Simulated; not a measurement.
## Stability checks on a candidate for Al6CoRu5

It was reached by relaxing an invented guess, and it needn't be the stable form of this composition.

Computed with DFT PBE, scalar-relativistic, plane waves, PAW. The final run on the 12-atom cell used 420 eV, a Γ-centred 10×10×4 mesh, 0.10 eV smearing and no spin polarisation.

```cif
data_structure
_symmetry_space_group_name_H-M 'P4/mmm'
_symmetry_Int_Tables_number 123
_cell_length_a 4.2135
_cell_length_b 4.2135
_cell_length_c 8.9681
_cell_angle_alpha 90.000
_cell_angle_beta 90.000
_cell_angle_gamma 90.000
_cell_volume 159.22
loop_
_atom_site_label
_atom_site_type_symbol
_atom_site_symmetry_multiplicity
_atom_site_Wyckoff_symbol
_atom_site_fract_x
_atom_site_fract_y
_atom_site_fract_z
_atom_site_occupancy
Al1 Al 2 f 0.00000 0.50000 0.00000 1
Al2 Al 4 i 0.00000 0.50000 0.33713 1
Co1 Co 1 b 0.00000 0.00000 0.50000 1
Ru1 Ru 2 h 0.50000 0.50000 0.16875 1
Ru2 Ru 2 g 0.00000 0.00000 0.16983 1
Ru3 Ru 1 d 0.50000 0.50000 0.50000 1
```

The zero of energy is the elements' standard structures at the same level; no fitted shifts are applied.

Q: These tests were run: energy against the elements; random kick, then relaxation without symmetry; phonons on a 2×2×1 q mesh; elastic tensor. What do they show?

A:

```
                                         test                         result
                  energy against the elements                  −0.63 eV/atom
random kick, then relaxation without symmetry                        returns
                    phonons on a 2×2×1 q mesh  no imaginary mode on the mesh
                               elastic tensor        least eigenvalue 86 GPa
```

It fails none of these tests. Whether a mixture of other phases lies lower isn't tested here.

Trial moments died out on the coarse mesh, so the last step has no spin; another magnetic start might hold. The kick test ran on a coarse mesh. The run for the phonons used a 10×10×4 k mesh and Fermi–Dirac smearing of 0.15 eV. The run for the elastic tensor used a 10×10×4 k mesh and Fermi–Dirac smearing of 0.15 eV.

Wall-clock times, where recorded: PBE single point (12 atoms), 31 s; PBE cell relaxation (2 runs, 12 atoms), 1.7 to 1.8 min each; PBE elastic-constant run (12 atoms), 27 min; PBE phonon run, 65 min. They ran on 4 threads of Intel Xeon at 2.5 GHz (Skylake/Cascade Lake). Launch command: `dft run input.yaml --threads 4 --pin off --max-ram 8192MiB --backend cpu --events-out ev --progress --plain --runs-dir out`. This isn't a like-for-like benchmark. The hosts were shared, so the times are rough. The program was a development build.
